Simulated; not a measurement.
## Structures of Ti2P: which is lowest?

Plane-wave DFT with scalar-relativistic PAW potentials, cutoff 420 eV, Γ-centred meshes chosen by cell and gap, Gaussian smearing with energies taken to zero width. Every cell was relaxed (cell and atoms) in a run of its own, within the symmetry of its start. Functional: PBE.

Relaxed structures (starts from databases or built by putting these elements on another compound's sites):
A. Fm-3m, 3 atoms in the computed cell, a = 5.811 Å; sites (symmetry × multiplicity) Ti -43m × 8, P m-3m × 4; start: built
B. I4_1/amd, 6 atoms in the computed cell, a = 3.045 Å, c = 21.503 Å; sites (symmetry × multiplicity) Ti 2mm. × 8, P -4m2 × 4; start: built

Rank them by energy. Could pressure change the order?

| structure | group | E − E(lowest) (meV/atom) | V (Å³/atom) | gap on mesh (eV) |
| --- | --- | --- | --- | --- |
| A | Fm-3m | 0.0 | 16.35 | 0.00 |
| B | I4_1/amd | 423 | 16.61 | 0.00 |

A is lowest, 423 meV/atom under B. The lowest is also the densest of these, so pressure wouldn't bring one of the others in at first order. Other structures may lie lower than all of these, and vibrations aren't counted.

Timing: of two timed runs behind this (PBE cell relaxation; inputs of 3 to 6 atoms), the shorter took 19 s of wall time and the longer 8.5 min, on one thread of Arm Neoverse V1. Launch command: `dft run input.yaml --threads 1 --pin off --max-ram 2560MiB --backend cpu --events-out ev --progress --plain --runs-dir out`. The hosts were shared, and the program was a development build.
